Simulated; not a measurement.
**The polar optical mode of RbCl at -0.4 GPa, worked through**

Computed with DFT LDA, scalar-relativistic, plane waves, PAW. Settings: 420 eV plane-wave cutoff, Γ-centred 6×6×6 mesh, fixed occupations. No spin polarisation. Phonons by linear response, acoustic sum rule imposed.

The cell is fixed (symmetry leaves no force on the atoms) and stands under -0.4 GPa:
```
CELL_PARAMETERS angstrom
0.00000 3.59020 3.59020
3.59020 0.00000 3.59020
3.59020 3.59020 0.00000
ATOMIC_POSITIONS crystal
Rb 0.00000 0.00000 0.00000
Cl 0.25000 0.25000 0.25000
```

The cell is the ideal cubic zincblende prototype; this isn't the usual structure of the compound.

Linear response gives ν_TO = 133.8 cm⁻¹, Born charges ±1.063 e (positive on Rb) and ε∞ = 2.015. The primitive cell holds 92.552 Å³, and the masses are 85.468 and 35.450 amu.

Question: Find ν_LO and the static dielectric constant.

Answer: The long-wave field adds a restoring force: ω_LO² − ω_TO² = Z*²e²/(ε_vac ε∞ μV). In these units ν_LO² − ν_TO² = 4.92064×10⁷ Z*²/(μ V ε∞) cm⁻², with μ = m₁m₂/(m₁ + m₂) = 25.057 amu: 11908 cm⁻². So ν_LO = √(133.8² + 11908) = 172.7 cm⁻¹, and the run gives 172.7. Lyddane–Sachs–Teller then gives ε0 = ε∞ (ν_LO/ν_TO)² = 3.35, against 3.35 in the run (it forms both from the same three quantities, so the match checks the arithmetic only). Between ν_TO and ν_LO the dielectric function is negative and an undamped crystal reflects fully: a reststrahlen band from 57.9 to 74.7 μm.

Question: What do the Clausius–Mossotti polarisability and the Szigeti charge come to?

Answer: With the Lorentz local field, α = (3V/4π)(ε∞ − 1)/(ε∞ + 2) = 5.59 Å³ for the pair, and e_S = 3Z*/(ε∞ + 2) = 0.79 e. The Born charge includes the electrons' response to the dipole's own local field, and e_S takes that enhancement out. The Lorentz field assumes point-like polarisable ions, a fair picture at this small ε∞.

Question: How strongly does a slow electron couple to the LO mode?

Answer: For one isotropic parabolic band, Fröhlich's constant is α_F = (1/ε∞ − 1/ε0) √(m* Ry/ħω_LO), with Ry = 13.606 eV, ħω_LO = 21.4 meV and m* in free-electron masses: α_F = 0.1981 × 25.21 × √m* = 4.99 √m*. The band mass isn't part of this run; for m* = 0.1, 0.3 and 1 it gives 1.58, 2.74, 4.99. In weak coupling the polaron lies α_F ħω_LO below the band edge (59 meV at m* = 0.3) with a mass m*(1 + α_F/6); past α_F of about 5 or 6 that expansion fails. A semilocal functional's ε∞ tends to be too large, which taken alone lowers α_F.

Cost: 1 run of about 3.4 core-minutes, on Intel Xeon Processor @ 2.50GHz (Skylake/Cascade Lake) (shared hosts).